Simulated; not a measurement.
Level of theory: DFT PBE, scalar-relativistic, plane waves, PAW. Settings: cutoff 420 eV, Γ-centred meshes spaced at most about 0.3 Å⁻¹, and about 0.25 Å⁻¹ or finer for metals (2π included), Gaussian smearing. No spin polarisation.

Temperature and zero-point effects are left out.

Two forms of RbAl were relaxed alike.

A.

Space group P6_3/mmc (No. 194). a = 6.511 Å, b = 6.511 Å, c = 4.863 Å, α = 90.00°, β = 90.00°, γ = 120.00°
| atom | site | symmetry | x | y | z |
| --- | --- | --- | --- | --- | --- |
| Rb | 2c | -6m2 | 0.3333 | 0.6667 | 0.2500 |
| Al | 2b | -6m2 | 0.0000 | 0.0000 | 0.2500 |

B.

Space group P4/mmm (No. 123). a = 5.187 Å, b = 5.187 Å, c = 3.126 Å, α = 90.00°, β = 90.00°, γ = 90.00°
```
atom  site  symmetry       x       y       z
  Rb    1d     4/mmm  0.5000  0.5000  0.5000
  Al    1b     4/mmm  0.0000  0.0000  0.5000
```

Question: Which is lower in energy, and by how much?

Answer: A is lower, by 0.45 eV/atom. A has space group P6_3/mmc (No. 194), 44.6 Å³/atom and no gap on its mesh; B has space group P4/mmm (No. 123), 42.0 Å³/atom and no gap. Counting all near atoms (those within 1.25 times the shortest distance at each site; a plus sign parts nearer from farther groups), A has Rb 3+12, Al 2 and B has Rb 2+4, Al 2+4. The lower one is the more open, so pressure narrows the difference. Even the lower one lies +0.27 eV/atom against the reference forms of the elements (uncorrected), so neither is stable at this level. Both come from invented guesses.

Cells relaxed within their symmetry can be saddle points.
